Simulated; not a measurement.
# PbFCl-type ZrGeTe

Method: PBE, scalar-relativistic; no spin polarisation; PAW, 420 eV, Γ-centred 8×8×4 mesh, 0.05 eV Gaussian smearing. The datasets are the program's generated set soft_2.

```
Zr Ge Te
1.0
     3.81447    0.00000    0.00000
     0.00000    3.81447    0.00000
     0.00000    0.00000    9.33732
Zr Ge Te
2 2 2
Cartesian
  1.9072 0.0000 2.1631
  0.0000 1.9072 7.1742
  0.0000 0.0000 0.0000
  1.9072 1.9072 0.0000
  1.9072 0.0000 5.9467
  0.0000 1.9072 3.3906
```

The Crystallography Open Database holds a cell of this formula and space group, from which this one stands far in volume, proportions or bonds. The database's entry of this formula in the relaxed cell's space group, P4/nmm, has axes of 3.866 × 3.866 × 8.599 Å and 21.42 Å³/atom (1964), the relaxed one 3.814 × 3.814 × 9.337 Å and 22.64.

The cell above was scaled in volume, and shape and atoms were relaxed at each volume within its symmetry. Energies are counted from the cell above.

Cell and atoms are those of this level's equilibrium.

```tsv
V (Å³/atom)	ΔE (meV/atom)	P (GPa)
21.40	8.5	2.8
21.74	4.0	1.5
22.19	1.2	0.6
22.64	0.0	0.0
23.10	1.1	-0.8
23.55	1.6	0.2
24.23	1.7	-0.2
24.91	3.1	-0.4
```

**Question.** Can a bulk modulus be trusted from these points?

**Answer.** No. A third-order Birch–Murnaghan fit leaves a scatter of 0.43 meV/atom or an implausible B0′ (29.4): the points don't lie on one smooth branch, as happens when the electronic, magnetic or structural state changes along the curve, or when mesh and smearing noise in a metal outweighs the curvature.

The fit puts its minimum at 22.78 Å³/atom, 0.6 % over the cell above, so zero pressure fixes the volume only loosely here.

Spin–orbit coupling, which matters for such heavy elements, is left out. The structure is layered, and this functional has no dispersion term, so the layers' spacing is poorly fixed, often too long, and so is what hangs on it.

Wall times with 6 atoms in the input, where recorded: PBE fixed-volume relaxation (7 runs), 7.7 to 13 s each; PBE single point, 14 s. They ran on 4 threads of AMD EPYC 9R45 (Zen 5). Launch command: `dft run input.yaml --threads 4 --pin off --max-ram 7168MiB --backend cpu --events-out ev --progress --plain --runs-dir out`. The times give a sense of scale, and aren't a controlled comparison. The hosts were shared, so the times are rough. The program was a development build.
